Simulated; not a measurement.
# How the conductance of W/SiC/W changes with thickness, part 3 of 7

How fast does the current through W/SiC/W fall with each added layer? Both electrodes are W bcc(001); the barrier is SiC zinc blende(001) (C and C faces). In the first transport cell, after relaxation, the nearest pair of electrode and barrier is W–C at 2.39 Å, at a slant, at the lower face and W–C at 2.39 Å, at a slant, at the upper one. All share a net of side 3.134 Å, which strains the lower electrode by -1.1 % and the barrier by +1.2 %, against typed lattice constants near PBE's. The first steps treat the bulk electrodes alone.

PBE DFT, plane waves, PAW files (the session's first sound run).

So far. Step 3 (Relaxation): The largest force component on a free atom ends at 0.0074 eV/Å. At one or more of this run's solves the program warned of density in the dipole ramp over its bound, where dipole, forces and levels can be off.

## Step 4: Transmission over a wide range of energy

This step: PBE DFT, plane waves, PAW files; ballistic transmission by layer matching between semi-infinite leads.

System of this step: W/SiC/W. The cell holds 31 atoms: 22 W, 5 C and 4 Si. Its edges and angles: a = 3.134 Å, b = 3.134 Å, c = 57.120 Å, α = 90.0°, β = 90.0°, γ = 90.0°. Regions: left electrode, 11 atoms (11 W); barrier, 9 atoms (5 C and 4 Si); right electrode, 11 atoms (11 W). Vacuum lies along c.

The relaxed core is set between ideal electrode layers (this cell holds 9 atomic planes between the electrodes; where that differs from the relaxed slab, whole periods were copied in or cut out without a new relaxation), which the solver continues as semi-infinite leads. A wide energy window on a coarse mesh (12×12) shows where the Fermi level lies against the barrier's bands; the projected density of states shows how far the metals' states reach in.

File input.yaml:

```yaml
crystal:
  lattice:
    - [3.134, 0.0, 0.0]
    - [0.0, 3.134, 0.0]
    - [0.0, 0.0, 57.1198485249]
  atoms:
    - { symbol: W, position: [0.0, 0.0, 0.1225493446] }
    - { symbol: W, position: [0.5, 0.5, 0.1507759144] }
    - { symbol: W, position: [0.0, 0.0, 0.1790024842] }
    - { symbol: W, position: [0.5, 0.5, 0.207229054] }
    - { symbol: W, position: [0.0, 0.0, 0.2354556238] }
    - { symbol: W, position: [0.5, 0.5, 0.2636821936] }
    - { symbol: W, position: [0.0, 0.0, 0.2919087634] }
    - { symbol: W, position: [0.5, 0.5, 0.3201353332] }
    - { symbol: W, position: [0.0, 0.0, 0.348361903] }
    - { symbol: W, position: [0.5, 0.5, 0.3765884728] }
    - { symbol: W, position: [0.0, 0.0, 0.4047748126] }
    - { symbol: C, position: [0.5, 0.5, 0.4206078863] }
    - { symbol: Si, position: [0.5, 0.0, 0.4425131884] }
    - { symbol: C, position: [0.0, 0.0, 0.4621155859] }
    - { symbol: Si, position: [0.0, 0.5, 0.4812656477] }
    - { symbol: C, position: [0.5, 0.5, 0.5000000145] }
    - { symbol: Si, position: [0.5, 0.0, 0.5187343713] }
    - { symbol: C, position: [0.0, 0.0, 0.5378844248] }
    - { symbol: Si, position: [0.0, 0.5, 0.5574868197] }
    - { symbol: C, position: [0.5, 0.5, 0.5793921175] }
    - { symbol: W, position: [0.0, 0.0, 0.5952251902] }
    - { symbol: W, position: [0.5, 0.5, 0.6234115272] }
    - { symbol: W, position: [0.0, 0.0, 0.651638097] }
    - { symbol: W, position: [0.5, 0.5, 0.6798646668] }
    - { symbol: W, position: [0.0, 0.0, 0.7080912366] }
    - { symbol: W, position: [0.5, 0.5, 0.7363178064] }
    - { symbol: W, position: [0.0, 0.0, 0.7645443762] }
    - { symbol: W, position: [0.5, 0.5, 0.792770946] }
    - { symbol: W, position: [0.0, 0.0, 0.8209975158] }
    - { symbol: W, position: [0.5, 0.5, 0.8492240856] }
    - { symbol: W, position: [0.0, 0.0, 0.8774506554] }
kpoints:
  mp_grid: { grid: [10, 10, 1] }
scf:
  occupations: { method: fermi_dirac, width: 0.1 }
  max_iter: 150
hamiltonian:
  xc: pbe
output:
  transmission:
    kmesh: [12, 12]
    e_range: [-2, 3]
    de: 0.1
    leads: [[4, 5], [25, 26]]
  dos: { projected: true, e_range: [-6, 5], de: 0.05 }
  write_potential: true
  write_density: true
  volumetric_format: npy
  elf: true
```

On the command line:

```console
$ dft run input.yaml --threads 4 --pin off --max-ram 12288MiB --backend cpu --events-out ev --progress --plain --runs-dir out
```

Numbers of over 12 decimals in the logs are rounded to 6 here.

Log:

```text
Warning: the atoms were moved onto the symmetric positions of the space group found under crystal.symmetry.tolerance 1.0e-5 (fractional; no operation is sought that the atoms, as they stand in a round, miss by more than twice it, and no atom is moved by as much as it), and the run uses the moved positions. Before a round's move an operation carried an atom to 1.44e-6 Å from where it should land, the largest such dist [...]
[...]
Crystal: 31 atoms, lattice volume = 561.029 Å³
Basis set: ecut = 420 eV, 11063 PW (Γ)
Bands: 207, of which v1, the nominal top of the filled ones, is band 172 counted from 1 (171 counted from 0)
Symmetry: 8 space group operations
[...]
k-points: 21 of 100
[...]
SCF iter   1: F=—  HF=-232256.156375 eV  |F-HF|=—  |Δ(HF+E_count)|=         —  Δρ=9.86e-3  dr2=3.67e1  ethr=1.77e-3  ⟨swp⟩=8.1  Hψ=20793  notcnv=0
[...]
SCF iter   9: F=-232255.877977 eV  HF=-232255.877977 eV  |F-HF|=1.32e-8  |Δ(HF+E_count)|=   1.44e-8  Δρ=1.76e-6  dr2=3.99e-8  ethr=2.91e-11  ⟨swp⟩=11.0  Hψ=14008  notcnv=0
SCF 1 converged in 9 iterations: F = -232255.877977 eV  dr2 = 3.99e-8
[...]
transmission: 324 of 3234 steps passed
transmission: 647 of 3234 steps passed
[...]
transmission: 3234 of 3234 steps passed
WARN: The output density's exchange-correlation potential varies sharply where the density is thin. Do not read a vacuum level from v_tot or v_xc, or from such a field of the output density. On a cell that repeats whose density bears no net charge and no dipole along the vacuum's axis use v_es (v_loc + v_h of the components); under efield.dipole_correction with no amplitude use v_es + v_field, which holds any externa [...]
SCF converged after 9 iterations
Free energy (F): -232255.877977 eV
[...]
Internal energy: -232255.323688 eV  (E = F + TS)
E sigma→0 (E₀):  -232255.600833 eV
Entropy (-TS):   -0.554288 eV (-17.880 meV/atom)
Fermi energy:    14.954580 eV
[...]
--- Band table (eV; the first three rows and the last of 21) ---
  k-point 0: bands = [... 168 lower, 14.5821, 14.6227, 14.6227, 14.6496, 14.6499, 14.8920, 14.8992, 14.8992, ... 31 higher]
  k-point 1: bands = [... 168 lower, 14.6558, 14.6867, 14.7289, 14.8616, 14.9238, 14.9242, 14.9388, 14.9601, ... 31 higher]
  k-point 2: bands = [... 168 lower, 14.7193, 14.7638, 14.9212, 15.0684, 15.1250, 15.1610, 15.2423, 15.2548, ... 31 higher]
  k-point 20: bands = [... 168 lower, 15.4280, 15.4400, 15.4400, 16.2049, 16.9485, 16.9485, 17.2288, 17.2288, ... 31 higher]
--- Transmission ---
  basis      : 89 plane waves across, 66 finite elements along
  points     : 49, standing for a mesh of 12 x 12
  energies   : 51 from -2.000000 to 3.000000 eV about the Fermi level, 0.100000 eV apart; the leads are filled to 0.000000 eV, and channels, transmission and decay are at 0.000000 eV
  crystal 0  : W1, at the sites [4, 5], period 1.6123 Å, over 17.74 Å; its Hamiltonian steps by up to 57.2 meV: too much for a lead, lay more layers or, if its atoms are ordered, name the step of that order
    offset         : up to 0.0000 Å between an atom of the period and one for which it stands
    channels       : 1.319444e0 a spin
    conductance    : none, the energies end too early or step too widely for 300 K: set another output.transmission.e_range or a lower de, or, where they end at an eighth of basis.ecutwfc, a higher one
    slowest decay  : 0.0592 /Å at (0.2500, 0.2500)
[...]
channels       : 1.319444e0 a spin
[...]
slowest decay  : 0.0598 /Å at (0.2500, 0.2500)
  junction   : crystal 0 to crystal 1, 14.95 to 41.95 Å
    transmission   : 2.718676e-2 a spin
[...]
```

Wall time 4.8 min (4 threads of Arm Neoverse V2, shared host); peak memory 3.9 GiB; 16 min of CPU time.

Reading the cycles: dr2 is the Hartree energy of the density residual (eV), the measure of convergence; HF is the Harris–Foulkes estimate of the energy, which meets the free energy F at convergence.

Numbers from this step:

```
free energy                                         : -232255.8780 eV
Fermi energy                                        : 14.95 eV
level to which the leads are filled                 : 0 eV from the Fermi level
transmission at the Fermi level (a spin, zone mean) : 0.02719
channels of the lower lead                          : 1.319
channels of the upper lead                          : 1.319
potential step in the lower lead                    : 57.2 meV
potential step in the upper lead                    : 26.6 meV
```

One spin. Transmission, zone mean against energy, zero at the Fermi level:

energy (eV), transmission, zone mean and a bar:
```
    -2.00      0.113 #####################
    -1.80      0.045 #######
    -1.50      0.016 #
    -1.30      0.016 #
    -1.00      0.018 ##
    -0.90      0.070 ############
    -0.80      0.044 #######
    -0.60      0.048 ########
    -0.30      0.011 
    -0.10      0.020 ##
     0.00      0.027 ###
     0.10      0.047 ########
     0.40      0.024 ###
     0.60      0.020 ##
     0.90      0.029 ####
     1.10      0.042 #######
     1.30      0.093 #################
     1.40      0.123 #######################
     1.60      0.154 ##############################
     1.80      0.103 ###################
     2.00      0.053 #########
     2.30      0.075 #############
     2.50      0.145 ############################
     2.80      0.123 #######################
     3.00      0.067 ############
```

One spin. The open channels, zone mean by energy, zero at the Fermi level:

```
energy (eV)  lower lead  upper lead
      -2.00        2.66        2.66
      -1.80        2.72        2.77
      -1.70        2.44        2.38
      -1.50        2.19        2.19
      -1.30        1.81        1.81
      -1.10        1.48        1.53
      -1.00        1.37        1.37
      -0.80        1.24        1.24
      -0.60        1.15        1.15
      -0.40        1.12        1.12
      -0.30        1.15        1.21
      -0.10        1.24        1.24
       0.00        1.32        1.32
       0.10        1.38        1.38
       0.20        1.24        1.24
       0.40        1.43        1.38
       0.60        1.96        1.96
       0.80        2.24        2.24
       0.90        2.33        2.33
       1.10        2.19        2.19
       1.30        2.28        2.28
       1.40        2.56        2.44
       1.60        2.56        2.56
       1.80         2.5         2.5
       2.00        2.36        2.36
       2.10        1.88        1.88
       2.30        1.91        1.85
       2.50        1.94        1.94
       2.70        1.96        1.96
       2.80        2.43        2.49
       3.00        2.01        2.01
```

Open channels of the lower lead over k1 and k2. At 0.0000 eV from the Fermi level.

Values, 12 rows by 12 columns:
```
2.00 0.00 0.00 0.00 0.00 1.00 5.00 1.00 0.00 0.00 0.00 0.00
0.00 0.00 0.00 0.00 0.00 2.00 3.00 2.00 0.00 0.00 0.00 0.00
0.00 0.00 0.00 0.00 1.00 2.00 2.00 2.00 1.00 0.00 0.00 0.00
0.00 0.00 0.00 1.00 2.00 2.00 2.00 2.00 2.00 1.00 0.00 0.00
4.00 1.00 2.00 2.00 2.00 4.00 4.00 4.00 2.00 2.00 2.00 1.00
4.00 5.00 3.00 2.00 2.00 4.00 4.00 4.00 2.00 2.00 3.00 5.00
4.00 1.00 2.00 2.00 2.00 4.00 4.00 4.00 2.00 2.00 2.00 1.00
0.00 0.00 0.00 1.00 2.00 2.00 2.00 2.00 2.00 1.00 0.00 0.00
0.00 0.00 0.00 0.00 1.00 2.00 2.00 2.00 1.00 0.00 0.00 0.00
0.00 0.00 0.00 0.00 0.00 2.00 3.00 2.00 0.00 0.00 0.00 0.00
2.00 0.00 0.00 0.00 0.00 1.00 5.00 1.00 0.00 0.00 0.00 0.00
2.00 2.00 0.00 0.00 0.00 4.00 4.00 4.00 0.00 0.00 0.00 2.00
```
Columns: k1 (b1) from -0.5 to 0.417; rows upwards: k2 (b2) from -0.5 to 0.417.

Projected DOS an atom over height of the atomic layer and energy from the Fermi level. Layers: W W W W W W W W W W W C Si C Si C Si C Si C W W W W W W W W W W W; projections on atoms miss part of the total, and the computed bands can run out at the top of the range; a column is the mean of 2 neighbouring layers, the last of those left over.

Values in states/eV, 22 rows by 16 columns, each cell a mean:
```
1.60 1.20 1.08 1.13 1.04 0.74 0.15 0.09 0.09 0.28 1.00 1.20 1.11 1.10 1.20 2.05
1.34 0.99 0.85 0.99 1.01 0.60 0.14 0.08 0.07 0.24 0.94 1.09 0.88 0.86 1.07 1.66
1.02 0.76 0.86 0.78 0.96 0.56 0.11 0.06 0.05 0.20 0.95 0.86 0.79 0.80 0.76 1.34
0.78 0.52 0.65 0.62 0.80 0.53 0.10 0.04 0.06 0.16 0.84 0.69 0.65 0.58 0.54 1.00
0.93 0.44 0.50 0.52 0.55 0.51 0.13 0.06 0.09 0.17 0.70 0.49 0.51 0.48 0.48 1.37
1.50 0.45 0.33 0.34 0.52 0.70 0.21 0.08 0.17 0.17 0.91 0.39 0.34 0.34 0.49 2.55
1.32 0.39 0.30 0.29 0.38 0.50 0.14 0.05 0.11 0.13 0.63 0.33 0.31 0.36 0.46 2.02
0.81 0.39 0.37 0.40 0.42 0.43 0.09 0.03 0.06 0.11 0.60 0.39 0.37 0.41 0.41 1.12
0.80 0.58 0.50 0.49 0.39 0.29 0.06 0.02 0.05 0.09 0.44 0.39 0.51 0.55 0.60 1.00
1.10 1.17 1.12 1.00 0.69 0.32 0.06 0.03 0.05 0.09 0.59 0.81 1.06 1.20 1.05 1.23
1.19 1.49 1.61 1.47 1.06 0.42 0.13 0.12 0.12 0.11 0.79 1.31 1.58 1.53 1.30 1.25
1.28 1.22 1.33 1.44 1.35 0.56 0.23 0.27 0.22 0.17 1.05 1.45 1.40 1.21 1.30 1.29
1.30 1.21 1.09 1.13 1.14 0.55 0.36 0.41 0.38 0.22 0.88 1.23 1.05 1.19 1.30 1.23
1.33 1.45 1.48 1.37 1.46 0.65 0.42 0.41 0.43 0.29 1.09 1.53 1.41 1.54 1.44 1.06
0.79 1.23 1.52 1.61 1.41 0.69 0.45 0.59 0.50 0.29 1.24 1.48 1.60 1.36 1.13 0.51
0.69 0.63 0.64 0.75 1.14 0.79 0.54 0.65 0.57 0.47 1.12 0.85 0.70 0.65 0.77 0.44
1.32 0.76 0.45 0.49 0.77 0.72 0.48 0.62 0.51 0.51 0.79 0.63 0.40 0.54 1.13 1.32
0.67 0.84 0.95 0.80 0.72 0.66 0.53 0.61 0.57 0.48 0.66 0.79 0.88 0.90 0.81 0.54
0.61 1.00 1.01 0.98 0.88 0.65 0.43 0.43 0.46 0.46 0.77 0.94 1.03 0.95 0.95 0.36
0.53 0.99 0.92 0.94 0.84 0.68 0.43 0.51 0.45 0.52 0.71 0.90 0.93 0.95 0.90 0.31
0.41 0.73 0.73 0.78 0.76 0.57 0.40 0.31 0.38 0.42 0.66 0.80 0.74 0.72 0.65 0.24
0.34 0.69 0.68 0.64 0.60 0.43 0.38 0.30 0.36 0.34 0.52 0.63 0.66 0.70 0.57 0.20
```
Columns: height of the atomic layer (Å) from 7.81 to 50.1 (not evenly spaced); rows upwards: energy from the Fermi level (eV) from -6 to 1.85.

Valence density in the ca plane at fractional y = 0.000, with atoms of W and Si and C within 0.2 Å of it. It is the smooth field of the valence electrons, not physical close to the nuclei.

Ten even steps from '0' (0.0 e/Å³) to '9' (5.1 e/Å³), each cell a mean:
```
02332000000012321000027995100039993000049982
11210000000011210000003541000013531000014531
01000000000001000000000000000000000000000000
00000000000000000000000000000000000000000000
00000000000000000000000000000000000000000000
01100000000011100000001211000001210000001210
01221000000012221000015873000026862000037861
02332100000012332000038896100049894000159893
```
Columns run along c (16.0 Å, from fractional 0.45 to 0.73 of the cell), rows up along a (3.1 Å). Atoms in or near the plane, at fractional coordinates: C at (0.46, 0.00), Si at (0.52, 0.50), C at (0.54, 0.00), W at (0.60, 0.00), W at (0.65, 0.00), W at (0.71, 0.00).

ELF in the ca plane at fractional y = 0.000, with atoms of W and Si and C within 0.2 Å of it. It is the smooth field of the valence electrons, not physical close to the nuclei.

Ten even steps from '0' (0.02) to '9' (0.91), each cell a mean:
```
36523315647413326647533368636751001489636632
65335533565234433665345579986520012489986411
12345543212344443221244248963100132148974100
34554455434554455422242133430000132232431000
23454454223454454321243125741000132125742000
33245542332244443342245469985310022379985200
67424424767324425777434479867631012489867521
05513315415513326416523357305852001478316742
```
Columns run along c (16.0 Å, from fractional 0.29 to 0.57 of the cell), rows up along a (3.1 Å). Atoms in or near the plane, at fractional coordinates: W at (0.29, 0.00), W at (0.35, 0.00), W at (0.40, 0.00), Si at (0.44, 0.50), C at (0.46, 0.00), Si at (0.52, 0.50), C at (0.54, 0.00).

Electrostatic potential energy in the ca plane at fractional y = 0.000, with atoms of W and Si and C within 0.2 Å of it. With pseudopotentials it is smooth inside the atoms' cores, unlike the true potential.

Ten even steps from '0' (-56 eV) to '9' (17 eV), each cell a mean:
```
01489984101589984001589997315899999997215999
34799997434799996435788778878999998778778999
88999999888999999888986335899999986335899999
99999999999999999999984102799999984102799999
99999999999999999999985113799999985113799999
66899998667899998667887557899999997557899999
12589985212689985213689988547999999988547999
00489973000489973001589997103899999997104899
```
Columns run along c (16.0 Å, from fractional 0.29 to 0.57 of the cell; values clipped at the 3rd and 97th percentile), rows up along a (3.1 Å). Atoms in or near the plane, at fractional coordinates: W at (0.29, 0.00), W at (0.35, 0.00), W at (0.40, 0.00), Si at (0.44, 0.50), C at (0.46, 0.00), Si at (0.52, 0.50), C at (0.54, 0.00).

At the Fermi level the transmission is 0.027, as a zone mean for one spin on this coarse mesh. At the Fermi level the layers of this cell's barrier hold from 0.043 to 0.18 states an eV and atom. In the worse lead the potential repeats within 57 meV, which the program flags as too much for a lead, so G carries that doubt.

[end of part 3 of 7]

[Logs are printed without paths, hosts, clocks, repeated set-up lines and the standing remarks that a program may print on its own settings, such as how far it seeks lower states.]

[Hosts, paths, dates, database ids (printed as entryN), source tags and the programs' standing remarks are cut or masked in the printed files.]
